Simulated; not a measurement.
All numbers below come from DFT PBE, scalar-relativistic, plane waves, PAW. All cells share a 420 eV cutoff and Γ-centred k meshes spaced at most about 0.3 Å⁻¹ (about 0.25 or finer for metals, 2π included). No spin polarisation in the final relaxations.

All energies are static (0 K, no zero-point motion).

Compare these two cells of Zr2Cl, each relaxed at this level.

A. Space group Fd-3m (No. 227), cubic, a = 8.369 Å. Zr has 6 Zr at 2.96 Å and 6 Cl at 3.47 Å; around Cl lie 12 Zr at 3.47 Å and 4 Cl at 3.62 Å.

B. Space group P6/mmm (No. 191), hexagonal, a = 5.107 Å, c = 3.007 Å. Zr has 3 Cl at 2.95 Å and 5 Zr at 2.95–3.01 Å; around Cl lie 6 Zr at 2.95 Å and 2 Cl at 3.01 Å.

Problem. Which is lower in energy, and by how much?

Solution. B is lower, by 220 meV/atom. A has space group Fd-3m (No. 227), 24.4 Å³/atom and no gap on its mesh; B has space group P6/mmm (No. 191), 22.6 Å³/atom and no gap. Counting Cl atoms around Zr (those within 1.25 times the shortest such distance or 1.15 times the sum of covalent radii, 1.27 where that leaves under three; the shortest distance is added where it exceeds 1.18 times the sum of covalent radii), A has Zr 6 from 3.5 Å and B has Zr 3. The denser one is the lower, and pressure would at first widen the difference. Even the lower one lies +0.28 eV/atom against the reference forms of the elements (uncorrected), so neither is stable at this level. Both come from invented guesses. A third cell relaxed alike, in P4/nmm, lies 0.39 eV/atom below the lower of the two.

In P6/mmm an odd number of electrons in the primitive cell allows no gap without spin; a larger cell or a magnetic state could open one. Cells relaxed within their symmetry can be saddle points.

Run times: 3 of the runs behind this (PBE cell relaxation; inputs of 3 to 6 atoms) needed 64 s to 3.7 min of wall time each, on one thread of Intel Xeon at 2.5 GHz (Skylake/Cascade Lake). Launch command: `dft run input.yaml --threads 1 --pin off --max-ram 2560MiB --backend cpu --events-out ev --progress --plain --runs-dir out`. The hosts were shared, and the program was a development build.
